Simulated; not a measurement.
input.yaml

```yaml
crystal:
  lattice:
    - [2.3690857482, 0.0, 0.0]
    - [0.0, 2.3690857482, 0.0]
    - [0.0, 0.0, 2.3690857482]
  atoms:
    - { symbol: Cu, position: [0.0, 0.0, 0.0] }
hamiltonian:
  xc: r2scan
  pseudopotentials:
    kind: paw
    paw:
      Cu: "pseudopotentials/Cu.paw"
basis:
  ecutwfc: 500
  fft_grid_basis: typed
kpoints:
  mp_grid: { grid: [22, 22, 22], shift: [0, 0, 0] }
magnetization:
  spin_polarized: false
scf:
  occupations: { method: fermi_dirac, width: 0.1 }
output:
  write_density: true
  write_potential: true
  elf: true
  volumetric_format: npy
```

Output

```
Engine: dft, x86_64-unknown-linux-gnu
Pseudopotentials: kind: paw
Pseudopotential: Cu, paw, valence charge 19, recommended cutoff 500 eV (meta_gga) 
Functional definition: r2SCAN
  parameter k0 = 0.174
  parameter k1 = 0.065
  parameter a1 = 4.9479
  exchange = r2scan_x(k0 = k0, k1 = k1, a1 = a1)
  correlation = r2scan_c
Crystal: 1 atoms, lattice volume = 13.297 Å³
Basis set: ecut = 500 eV, 341 PW (Γ), exchange–correlation on 72×72×72 points (64 copies of the dense FFT grid, shifted against one another)
Bands: 14, of which v1, the nominal top of the filled ones, is band 10 counted from 1 (9 counted from 0)
Symmetry: 48 space group operations
Space group: Pm-3m (ITA 221), of the structure as read, at distance tolerance 2.4e-5 Å
k-points: 364 of 10648
Non-local potential: Cu, projectors of the file, l = 0: 3, l = 1: 2, l = 2: 3, l = 3: 1
PAW form: soft (Blöchl's): semilocal exchange-correlation on the pseudo side does not see the compensation charge
PAW frozen core: Cu, regenerated for the run's functional (the file was generated under x = pbe(κ = 0.804, μ = 0.2195149727645171), c = pbe(β = 0.06672455060314922))
PAW one-centre angular grid: Cu, 590 points (default); XC on 160 Gauss nodes
Initial density: superposition of atomic densities (neutral atoms: chi_scale 0, normalization atom), corrected by the library's trained network
Initial wavefunctions: pseudopotential atomic-orbital guess
Functional: x = r2scan, c = r2scan; τ floored in thin density (d = 2e-4 eV/Å³)
SCF iter   1: F=—  HF=-6630.757429 eV  |F-HF|=—  |Δ(HF+E_count)|=         —  Δρ=4.26e-2  dr2=1.36e-1  dr2_τ=1.26e-3  ethr=1.77e-3  ⟨swp⟩=5.4  Hψ=25236  notcnv=0
SCF iter   2: F=—  HF=-6630.744586 eV  |F-HF|=—  |Δ(HF+E_count)|=   1.28e-2  Δρ=1.27e-2  dr2=7.16e-3  dr2_τ=1.49e-3  ethr=7.18e-4  ⟨swp⟩=2.0  Hψ=11280  notcnv=0  defer=96
SCF iter   3: F=—  HF=-6630.736269 eV  |F-HF|=—  |Δ(HF+E_count)|=   8.32e-3  Δρ=6.22e-3  dr2=3.95e-3  dr2_τ=2.53e-5  ethr=3.77e-5  ⟨swp⟩=2.0  Hψ=9979  notcnv=0  defer=96
SCF iter   4: F=—  HF=-6630.735125 eV  |F-HF|=—  |Δ(HF+E_count)|=   1.14e-3  Δρ=1.34e-3  dr2=8.36e-5  dr2_τ=1.64e-6  ethr=2.08e-5  ⟨swp⟩=1.9  Hψ=6851  notcnv=0  defer=96
SCF iter   5: F=—  HF=-6630.735198 eV  |F-HF|=—  |Δ(HF+E_count)|=   7.32e-5  Δρ=3.97e-4  dr2=7.23e-6  dr2_τ=4.73e-8  ethr=4.40e-7  ⟨swp⟩=2.0  Hψ=7051  notcnv=0  defer=96
SCF iter   6: F=—  HF=-6630.735208 eV  |F-HF|=—  |Δ(HF+E_count)|=   9.96e-6  Δρ=7.28e-5  dr2=3.53e-7  dr2_τ=5.22e-9  ethr=3.80e-8  ⟨swp⟩=2.0  Hψ=8425  notcnv=0  defer=96
SCF iter   7: F=-6630.735208 eV  HF=-6630.735208 eV  |F-HF|=1.68e-8  |Δ(HF+E_count)|=   6.49e-7  Δρ=1.67e-5  dr2=3.29e-8  dr2_τ=3.44e-10  ethr=5.26e-10  ⟨swp⟩=4.7  Hψ=18447  notcnv=0
SCF 1 converged in 7 iterations: F = -6630.735208 eV  dr2 = 3.29e-8
SCF converged after 7 iterations
Free energy (F): -6630.735208 eV
Harris-Foulkes:  -6630.735208 eV  (|F-HF|=1.68e-8)
Internal energy: -6630.726901 eV  (E = F + TS)
E sigma→0 (E₀):  -6630.731054 eV
Entropy (-TS):   -0.008308 eV (-8.308 meV/atom)
Fermi energy:    14.045370 eV
--- Per-component energies (eV) ---
  E_band       = -427.535132
  E_kinetic    = 300.152334
  E_local      = -4389.281070  (includes V_loc(G=0)·N_el)
  E_nonlocal   = 398.355899
  E_hartree    = 1937.125908
  E_xc         = -82.972069
  E_vxc        = -123.429556  (∫ρ·V_xc dr)
  E_paw        = -1680.993454  (= ΣΔE_a)
  E_vpaw       = -496.482437  (= ΣTr[D̂ρ^β])
  E_aug_tail   = 0.000138  (compensation charges beyond the density's cutoff)
  E_vtau       = 8.912195  (kinetic-family band-sum trace: ∫τ·v_τ [+ j·A + Jᵃ·Aᵃ] dr)
  E_ewald      = -3112.813478
  E_core_change = -0.301108  (= ΣΔE_core)
  E_smearing   = -0.008308  (= −TS)
  E_closure    = 0.000000  (closes the sum)
  Σ components = -6630.735208   (vs F -6630.735208, Δ=0.00e0)
--- Band table (eV; the first three rows and the last of 364) ---
  k-point 0: bands = ["-102.0639", "-57.8224", "-57.8224", "-57.8224", "5.4767", "9.9462", "9.9462", "12.6399", "12.6399", "12.6399", "32.8256", "32.8256", "32.8256", "36.2909"]
  k-point 1: bands = ["-102.0636", "-57.8252", "-57.8222", "-57.8222", "5.5372", "9.9532", "9.9693", "12.6216", "12.6216", "12.6414", "31.8193", "32.9032", "32.9032", "36.3164"]
  k-point 2: bands = ["-102.0628", "-57.8334", "-57.8215", "-57.8215", "5.7175", "9.9737", "10.0378", "12.5686", "12.5686", "12.6457", "29.9696", "33.1342", "33.1342", "36.3933"]
  k-point 363: bands = ["-102.0240", "-57.9319", "-57.9319", "-57.9319", "10.2622", "10.2622", "10.2622", "13.3266", "13.3266", "24.8153", "24.8153", "24.8153", "28.3224", "30.2916"]
```

Launched by

```sh
dft run input.yaml --threads 1 --pin off --max-ram 3584MiB --backend cpu --events-out ev --progress --plain --runs-dir out
```

On 1 thread of Intel(R) Xeon(R) Platinum 8259CL CPU @ 2.50GHz (Skylake/Cascade Lake) (shared host) this took about 17 s of wall time and 17 s of CPU time.
